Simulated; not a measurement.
# ThH2 (fluorite): a single-point run

Wanted: a converged single-point run for ThH2 (fluorite), and a check of what comes out. The structure is shown as the input types it.

Computed with an electronic-structure code (Kohn-Sham DFT, with the functional, basis and potentials that each input names, unless a step's input says otherwise).

3 further runs of the same task are left out: 1 that didn't finish, 2 set aside as unsound or not needed.

**1. The system as given**

Symmetry: Fm-3m, No. 225, cubic system. The conventional cell has a = 5.426 Å, b = 5.426 Å, c = 5.426 Å, α = 90.00°, β = 90.00°, γ = 90.00°. Around Th (site symmetry m-3m) lie 8 H at 2.35 Å. H (site symmetry -43m) is surrounded by 4 Th at 2.35 Å.

Coordinates:

```cif
data_structure
_symmetry_space_group_name_H-M 'Fm-3m'
_symmetry_Int_Tables_number 225
_cell_length_a 5.4264
_cell_length_b 5.4264
_cell_length_c 5.4264
_cell_angle_alpha 90.000
_cell_angle_beta 90.000
_cell_angle_gamma 90.000
_cell_volume 159.78
loop_
_atom_site_label
_atom_site_type_symbol
_atom_site_symmetry_multiplicity
_atom_site_Wyckoff_symbol
_atom_site_fract_x
_atom_site_fract_y
_atom_site_fract_z
_atom_site_occupancy
Th1 Th 4 a 0.00000 0.00000 0.00000 1
H1 H 8 c 0.25000 0.75000 0.75000 1
```

**2. Input and run**

input.yaml reads:

```yaml
crystal:
  lattice:
    - [0.0, 2.713176334, 2.713176334]
    - [2.713176334, 0.0, 2.713176334]
    - [2.713176334, 2.713176334, 0.0]
  atoms:
    - { symbol: Th, position: [0.0, 0.0, 0.0] }
    - { symbol: H, position: [0.25, 0.25, 0.25] }
    - { symbol: H, position: [0.75, 0.75, 0.75] }
basis:
  ecutwfc: 420
  ecutrho_ratio: 4
kpoints:
  mp_grid: { grid: [10, 10, 10] }
hamiltonian:
  xc: lda
  hubbard: { sites: [{ species: Th, l: f, u_eff: -5.0 }] }
scf:
  occupations: { method: gaussian, width: 0.05 }
  max_iter: 60
output:
  forces: true
  stress: true
```

Launch:

```console
dft run input.yaml --threads 4 --pin off --max-ram 4096MiB --backend cpu --events-out ev --progress --plain --runs-dir out
```

**Question.** How will this run end, and is anything wrong with its input?

This run ends as converged. That alone doesn't make the input a sound one.

The suspect setting: hamiltonian.hubbard.sites is [{species: Th, l: f, u_eff: -5.0}]. A U of this value distorts the shell's occupations and the levels near the Fermi energy.

The test: delete hamiltonian.hubbard.sites.

Run times: of two timed runs behind this (inputs of 3 atoms), the shorter took 1 s of wall time and the longer 1.6 s, on 4 threads of Arm Neoverse N1. Of these: LDA single point, 1 s. The hosts were shared with other jobs. The program was a development build.
